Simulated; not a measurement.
All numbers below come from DFT PBE, scalar-relativistic, plane waves, PAW. Settings: cutoff 420 eV, Γ-centred meshes spaced at most about 0.3 Å⁻¹, and about 0.25 Å⁻¹ or finer for metals (2π included), Gaussian smearing. Collinear spin in cells that started with moments and kept them past the coarse steps, no spin elsewhere.

These are static total energies at zero pressure. All come from trial cells, and lower structures may exist.

Task: These unrelaxed guesses for Y₂Ta₂F are each relaxed within their symmetry. Order them by the energy at which they end, lowest first.
1.

```cif
data_structure
_symmetry_space_group_name_H-M 'I4/mmm'
_symmetry_Int_Tables_number 139
_cell_length_a 4.1145
_cell_length_b 4.1145
_cell_length_c 10.3081
_cell_angle_alpha 90.000
_cell_angle_beta 90.000
_cell_angle_gamma 90.000
_cell_volume 174.51
loop_
_atom_site_label
_atom_site_type_symbol
_atom_site_symmetry_multiplicity
_atom_site_Wyckoff_symbol
_atom_site_fract_x
_atom_site_fract_y
_atom_site_fract_z
_atom_site_occupancy
Y1 Y 4 d 0.00000 0.50000 0.25000 1
Ta1 Ta 4 e 0.00000 0.00000 0.37800 1
F1 F 2 a 0.00000 0.00000 0.00000 1
```

2.

```cif
data_structure
_symmetry_space_group_name_H-M 'P4/mmm'
_symmetry_Int_Tables_number 123
_cell_length_a 4.4931
_cell_length_b 4.4931
_cell_length_c 5.4205
_cell_angle_alpha 90.000
_cell_angle_beta 90.000
_cell_angle_gamma 90.000
_cell_volume 109.43
loop_
_atom_site_label
_atom_site_type_symbol
_atom_site_symmetry_multiplicity
_atom_site_Wyckoff_symbol
_atom_site_fract_x
_atom_site_fract_y
_atom_site_fract_z
_atom_site_occupancy
Y1 Y 2 e 0.00000 0.50000 0.50000 1
Ta1 Ta 2 g 0.00000 0.00000 0.70703 1
F1 F 1 a 0.00000 0.00000 0.00000 1
```

3.

```cif
data_structure
_symmetry_space_group_name_H-M 'P-6m2'
_symmetry_Int_Tables_number 187
_cell_length_a 4.1349
_cell_length_b 4.1349
_cell_length_c 7.7420
_cell_angle_alpha 90.000
_cell_angle_beta 90.000
_cell_angle_gamma 120.000
_cell_volume 114.63
loop_
_atom_site_label
_atom_site_type_symbol
_atom_site_symmetry_multiplicity
_atom_site_Wyckoff_symbol
_atom_site_fract_x
_atom_site_fract_y
_atom_site_fract_z
_atom_site_occupancy
Y1 Y 2 h 0.33333 0.66667 0.71230 1
Ta1 Ta 1 f 0.66667 0.33333 0.50000 1
Ta2 Ta 1 a 0.00000 0.00000 0.00000 1
F1 F 1 e 0.66667 0.33333 0.00000 1
```

Result: 3 (ends in P-6m2, 0 meV/atom), 1 (ends in I4/mmm, 181 meV/atom), 2 (ends in P4/mmm, 0.31 eV/atom). Even the lowest end lies +0.24 eV/atom against the elements.

Spin–orbit coupling, which can matter for Ta, is left out. Cells relaxed within their symmetry can be saddle points. Some types were kept out of the candidates beforehand, so the set may lack a known form.

Cost: 3 of the runs behind this (PBE cell relaxation; inputs of 5 atoms) needed 3.3 to 14 min of wall time each, on one thread of Intel Xeon at 2.5 GHz (Skylake/Cascade Lake). Launch command: `dft run input.yaml --threads 1 --pin off --max-ram 2560MiB --backend cpu --events-out ev --progress --plain --runs-dir out`. The hosts were shared, and the program was a development build.
